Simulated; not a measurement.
Computed with DFT PBE, scalar-relativistic, plane waves, PAW. All cells share a 420 eV cutoff and Γ-centred k meshes spaced at most about 0.3 Å⁻¹ (2π included). No spin polarisation.

These are static total energies at zero pressure.

Two relaxed structures of Ba2SrP2:

A.

```cif
data_structure
_symmetry_space_group_name_H-M 'P3m1'
_symmetry_Int_Tables_number 156
_cell_length_a 5.1086
_cell_length_b 5.1086
_cell_length_c 7.9916
_cell_angle_alpha 90.000
_cell_angle_beta 90.000
_cell_angle_gamma 120.000
_cell_volume 180.62
loop_
_atom_site_label
_atom_site_type_symbol
_atom_site_symmetry_multiplicity
_atom_site_Wyckoff_symbol
_atom_site_fract_x
_atom_site_fract_y
_atom_site_fract_z
_atom_site_occupancy
Ba1 Ba 1 c 0.66667 0.33333 0.34802 1
Ba2 Ba 1 a 0.00000 0.00000 0.99815 1
Sr1 Sr 1 b 0.33333 0.66667 0.65533 1
P1 P 1 b 0.33333 0.66667 0.23538 1
P2 P 1 c 0.66667 0.33333 0.76312 1
```

B.

```cif
data_structure
_symmetry_space_group_name_H-M 'Ibam'
_symmetry_Int_Tables_number 72
_cell_length_a 8.1446
_cell_length_b 12.5437
_cell_length_c 7.0436
_cell_angle_alpha 90.000
_cell_angle_beta 90.000
_cell_angle_gamma 90.000
_cell_volume 719.60
loop_
_atom_site_label
_atom_site_type_symbol
_atom_site_symmetry_multiplicity
_atom_site_Wyckoff_symbol
_atom_site_fract_x
_atom_site_fract_y
_atom_site_fract_z
_atom_site_occupancy
Ba1 Ba 8 j 0.63346 0.85320 0.50000 1
Sr1 Sr 4 a 0.00000 0.00000 0.25000 1
P1 P 8 j 0.24686 0.88899 0.50000 1
```

Problem. Which is lower in energy, and by how much?

Solution. A is lower, by 11 meV/atom. A has space group P3m1 (No. 156), 36.1 Å³/atom and a gap of 1.31 eV on its mesh; B has space group Ibam (No. 72), 36.0 Å³/atom and a gap of 0.63 eV. Counting P atoms around Ba and Sr (those within 1.25 times the shortest such distance or 1.15 times the sum of covalent radii; a plus sign parts nearer from farther groups; a slash parts the counts of unlike sites), A has Ba 4/6, Sr 3+1 and B has Ba 3+2, Sr 4. In A, Ba on its first site is surrounded by 3 P at 3.08 Å, 1 P at 3.32 Å, 3 Sr at 3.84 Å and 3 Ba at 4.06 Å; around Sr lie 3 P at 3.07 Å, 1 P at 3.36 Å and 6 Ba at 3.84–4.03 Å; P on its first site has 3 Ba at 3.08 Å, 1 Sr at 3.36 Å and 3 Ba at 3.51 Å; 2 more sites not described. In B, Ba is surrounded by 2 P at 3.18 Å, 1 P at 3.38 Å, 2 P at 3.68 Å and 2 Sr at 3.92 Å; around Sr lie 4 P at 3.01 Å, 2 Sr at 3.52 Å and 4 Ba at 3.92 Å; around P lie 2 Sr at 3.01 Å, 2 Ba at 3.18 Å, 1 Ba at 3.38 Å and 2 Ba at 3.68 Å. Both come from invented guesses.

Kohn–Sham gaps at this level usually fall short of measured ones. Cells relaxed within their symmetry can be saddle points.
